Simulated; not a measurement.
Input

```yaml
crystal:
  lattice:
    - [5.101082076, 0.0, 0.0]
    - [-2.550541038, 4.4176666646, 0.0]
    - [0.0, 0.0, 2.8074033041]
  atoms:
    - { symbol: Nb, position: [0.0, 1.0, 1.0] }
    - { symbol: Nb, position: [0.3333333333, 0.6666666667, 0.5] }
    - { symbol: Nb, position: [0.6666666667, 0.3333333333, 0.5] }
hamiltonian:
  xc: rpbe
  pseudopotentials:
    kind: paw
    paw:
      Nb: "pseudopotentials/Nb.paw"
basis:
  ecutwfc: 420
  fft_grid_basis: typed
kpoints:
  mp_grid: { grid: [8, 8, 13], shift: [0, 0, 0] }
magnetization:
  spin_polarized: false
scf:
  occupations: { method: fermi_dirac, width: 0.1 }
  lower_state_search: "off"
output:
  stress: true
```

Terminal output

```
Engine: dft, aarch64-unknown-linux-gnu
Pseudopotentials: kind: paw
Pseudopotential: Nb, paw, valence charge 13, recommended cutoff 420 eV (normal) 
Functional definition: RPBE
  parameter kappa = 0.804
  parameter beta = 0.06672455060314922
  exchange = rpbe_x(kappa = kappa, mu = beta*pi^2/3)
  correlation = pbe_c(beta = beta)
Crystal: 3 atoms, lattice volume = 63.264 Å³
Basis set: ecut = 420 eV, 1275 PW (Γ)
Bands: 24, of which v1, the nominal top of the filled ones, is band 20 counted from 1 (19 counted from 0)
Symmetry: 24 space group operations
Space group: P6/mmm (ITA 191), of the structure as read, at distance tolerance 4.0e-5 Å
k-points: 70 of 832
Non-local potential: Nb, projectors of the file, l = 0: 3, l = 1: 2, l = 2: 2, l = 3: 1
PAW form: soft (Blöchl's): semilocal exchange-correlation on the pseudo side does not see the compensation charge
PAW frozen core: Nb, regenerated for the run's functional, and the local potential with it (the file was generated under x = pbe(κ = 0.804, μ = 0.2195149727645171), c = pbe(β = 0.06672455060314922))
PAW one-centre angular grid: Nb, 590 points (default); XC on 64 Gauss nodes
Initial density: superposition of atomic densities (neutral atoms: chi_scale 0, normalization atom), corrected by the library's trained network
Initial wavefunctions: pseudopotential atomic-orbital guess
Functional: x = rpbe, c = pbe(β = 0.06672455060314922)
SCF iter   1: F=—  HF=-13676.682362 eV  |F-HF|=—  |Δ(HF+E_count)|=         —  Δρ=5.96e-3  dr2=2.73e-2  ethr=1.77e-3  ⟨swp⟩=4.7  Hψ=6623  notcnv=0
SCF iter   2: F=—  HF=-13676.681611 eV  |F-HF|=—  |Δ(HF+E_count)|=   7.52e-4  Δρ=3.14e-3  dr2=5.55e-3  ethr=7.01e-5  ⟨swp⟩=1.3  Hψ=2271  notcnv=0
SCF iter   3: F=—  HF=-13676.681810 eV  |F-HF|=—  |Δ(HF+E_count)|=   1.99e-4  Δρ=5.42e-4  dr2=1.19e-4  ethr=1.42e-5  ⟨swp⟩=2.0  Hψ=1861  notcnv=0
SCF iter   4: F=—  HF=-13676.681829 eV  |F-HF|=—  |Δ(HF+E_count)|=   1.85e-5  Δρ=7.89e-5  dr2=4.88e-6  ethr=3.06e-7  ⟨swp⟩=2.6  Hψ=2783  notcnv=0
SCF iter   5: F=—  HF=-13676.681829 eV  |F-HF|=—  |Δ(HF+E_count)|=   1.82e-7  Δρ=1.75e-5  dr2=1.84e-7  ethr=1.25e-8  ⟨swp⟩=2.2  Hψ=2133  notcnv=0
SCF iter   6: F=-13676.681829 eV  HF=-13676.681829 eV  |F-HF|=3.04e-9  |Δ(HF+E_count)|=   2.29e-8  Δρ=3.62e-6  dr2=8.57e-9  ethr=2.56e-10  ⟨swp⟩=4.0  Hψ=5158  notcnv=0
SCF 1 converged in 6 iterations: F = -13676.681829 eV  dr2 = 8.57e-9
SCF converged after 6 iterations
Free energy (F): -13676.681829 eV
Harris-Foulkes:  -13676.681829 eV  (|F-HF|=3.04e-9)
Internal energy: -13676.562433 eV  (E = F + TS)
E sigma→0 (E₀):  -13676.622131 eV
Entropy (-TS):   -0.119396 eV (-39.799 meV/atom)
Fermi energy:    15.038776 eV
--- Per-component energies (eV) ---
  E_band       = -321.536660
  E_kinetic    = 1169.775083
  E_local      = -2372.671781  (includes V_loc(G=0)·N_el)
  E_nonlocal   = 356.169166
  E_hartree    = 737.927713
  E_xc         = -522.061665
  E_vxc        = -631.560518  (∫ρ·V_xc dr)
  E_paw        = -9239.207904  (= ΣΔE_a)
  E_vpaw       = -319.103953  (= ΣTr[D̂ρ^β])
  E_aug_tail   = 0.000023  (compensation charges beyond the density's cutoff)
  E_ewald      = -3806.235285
  E_core_change = -0.257785  (= ΣΔE_core)
  E_smearing   = -0.119396  (= −TS)
  E_closure    = -0.000000  (closes the sum)
  Σ components = -13676.681829   (vs F -13676.681829, Δ=0.00e0)
--- Stress (GPa, compression-positive) ---
      -13.375167       0.000000       0.000000
        0.000000     -13.375167      -0.000000
        0.000000      -0.000000     -15.845308
  P = ⅓ Tr σ = -14.1985 GPa (-141.985 kbar)
```

Run time: the RPBE equation of state behind this (3 atoms in its input) took 2.4 s of wall time on 2 threads of Arm Neoverse V1. The host was shared, and the program was a development build.
